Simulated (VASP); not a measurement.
CsRe:

```xyz
2
Lattice="0.0000 3.4223 3.4223 3.4223 0.0000 3.4223 3.4223 3.4223 0.0000" Properties=species:S:1:pos:R:3 pbc="T T T"
Cs    1.7112    1.7112    1.7112
Re    3.4223    3.4223    3.4223
```

The cell was built by a generator and needn't be a form met in nature.

| Quantity | Value |
| --- | --- |
| Program | VASP 6.6.1 |
| Task | relaxation of cell and atoms |
| Functional | PBEsol |
| Potentials or basis | VASP PAW PBE potentials, release 64 (Cs_sv, Re) |
| Cutoff | 600 eV |
| k mesh | 7 × 7 × 7 |
| Occupations | fermi-dirac, width 0.05 eV |
| Spin | no spin polarisation |

At the start: pressure -2.9 GPa; volume 40.08 Å³/atom.

**Question.** How do energy, volume and symmetry change on relaxing?

**Answer.** Over 8 steps the energy falls by 154.6 meV/atom and the volume is 30.22 Å³/atom (-24.6 %); space group F-43m (No. 216, to 0.05 Å).

The path:
| step | energy change (eV) | largest force (eV/Å) | pressure (GPa) | volume (Å³) |
| --- | --- | --- | --- | --- |
| 1 | 0.0000 | 0.0000 | -2.94 | 80.17 |
| 2 | -0.1623 | 0.0000 | -3.22 | 71.92 |
| 3 | -0.0389 | 0.0000 | 12.12 | 50.61 |
| 4 | -0.2726 | 0.0000 | -2.09 | 65.58 |
| 5 | -0.3037 | 0.0000 | 0.99 | 58.59 |
| 6 | -0.3091 | 0.0000 | -0.09 | 60.62 |
| 7 | -0.3091 | 0.0000 | 0.08 | 60.26 |
| 8 | -0.3091 | 0.0000 | -0.01 | 60.44 |

Final structure:
```cif
data_structure
_symmetry_space_group_name_H-M 'P 1'
_symmetry_Int_Tables_number 1
_cell_length_a 4.4051
_cell_length_b 4.4051
_cell_length_c 4.4051
_cell_angle_alpha 60.000
_cell_angle_beta 60.000
_cell_angle_gamma 60.000
_cell_volume 60.44
loop_
_atom_site_label
_atom_site_type_symbol
_atom_site_fract_x
_atom_site_fract_y
_atom_site_fract_z
_atom_site_occupancy
Cs1 Cs 0.25000 0.25000 0.25000 1
Re1 Re 0.50000 0.50000 0.50000 1
```

Caveat: the volume moved by over 15 % at a fixed basis, so the end points are rough; the PAW data sets were made with another functional, which shifts forces and pressure a little.

The PBEsol cell relaxation behind this (2 atoms in its input) took 5.8 min on one MPI rank of Intel Xeon Platinum 8488C (Sapphire Rapids). Launch command: `mpirun -np 1 vasp_std > vasp.out`. The host was shared with other jobs, which can slow a run.
